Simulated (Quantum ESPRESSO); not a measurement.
**TiO in Quantum ESPRESSO: convergence with k mesh**

Input of the first run (k mesh 1 × 1 × 1); the others differ in this setting and in those tied to it:

The input pw.in:

```
&CONTROL
  calculation = 'scf'
  prefix = 'pwscf'
  outdir = './tmp'
  pseudo_dir = './pseudo'
  tprnfor = .true.
  tstress = .true.
  disk_io = 'nowf'
/
&SYSTEM
  ibrav = 0
  nat = 2
  ntyp = 2
  ecutwfc = 55
  ecutrho = 440
  nbnd = 15
  occupations = 'smearing'
  smearing = 'fd'
  degauss = 0.00367493
/
&ELECTRONS
  conv_thr = 4d-10
  electron_maxstep = 120
  mixing_beta = 0.5
/
ATOMIC_SPECIES
Ti    47.8670 ti_pbe_v1.4.uspp.F.UPF
O     15.9990 O.pbe-n-kjpaw_psl.0.1.UPF
CELL_PARAMETERS angstrom
   3.0093900000    0.0000000000    0.0000000000
   0.0000000000    3.0093900000    0.0000000000
   0.0000000000    0.0000000000    3.6804200000
ATOMIC_POSITIONS crystal
Ti     0.0107780000   -0.0057140000   -0.0093440000
O      0.0000130000    0.0180340000    0.4981710000
K_POINTS automatic
1 1 1 0 0 0
```

Potentials or basis: SSSP 1.3 efficiency PBE.

Command:

```bash
$ OMP_NUM_THREADS=1 pw.x -in pw.in > pw.out
```

The cell isn't the ideal one: atoms moved at random, drawn with an rms of 0.05 Å.

The cell was built by a generator and needn't be a form met in nature.

Hardware: 1 thread of Arm Neoverse V2, on a shared host.

Q: The values tried are 1 × 1 × 1, 3 × 3 × 2, 4 × 4 × 3, 5 × 5 × 4, 7 × 7 × 5, 8 × 8 × 6, 9 × 9 × 7, 11 × 11 × 8, 13 × 13 × 10, loosest first. From which on does the pressure stay within 0.1 GPa of the tightest run that finished?

A: From 11 × 11 × 8 on.

| k mesh | energy less the tightest run, at zero smearing (meV/atom) | pressure (GPa) | largest force (eV/Å) | SCF cycles | CPU time (s) | peak memory (GiB) |
| --- | --- | --- | --- | --- | --- | --- |
| 1 × 1 × 1 | 2540.97 | 35.04 | 5.870 | 20 | 7.7 | 0.16 |
| 3 × 3 × 2 | 102.03 | 0.81 | 1.021 | 11 | 7.6 | 0.16 |
| 4 × 4 × 3 | 33.21 | -0.61 | 0.515 | 11 | 12 | 0.16 |
| 5 × 5 × 4 | 25.96 | -0.09 | 0.407 | 12 | 21 | 0.17 |
| 7 × 7 × 5 | 5.27 | -0.53 | 0.375 | 11 | 40 | 0.2 |
| 8 × 8 × 6 | 3.22 | -0.28 | 0.369 | 11 | 60 | 0.23 |
| 9 × 9 × 7 | -1.59 | -0.31 | 0.365 | 11 | 85 | 0.26 |
| 11 × 11 × 8 | -1.35 | -0.49 | 0.365 | 11 | 140 | 0.33 |
| 13 × 13 × 10 | 0.00 | -0.42 | 0.363 | 11 | 250 | 0.46 |

Against the tightest run, the largest force stays within 0.005 eV/Å from 9 × 9 × 7 on. Not settled before the last step: the energy (to 1 meV/atom). Meshes of other sizes hit other points, so gaps and Fermi surfaces needn't settle smoothly. The tightest run that finished is the yardstick and may itself not be fully converged.

Caveat, for the tightest run too: semilocal functionals often make such compounds metallic where correlation or magnetic order opens a gap, which also shifts bond lengths.

The version of Quantum ESPRESSO was 7.5.
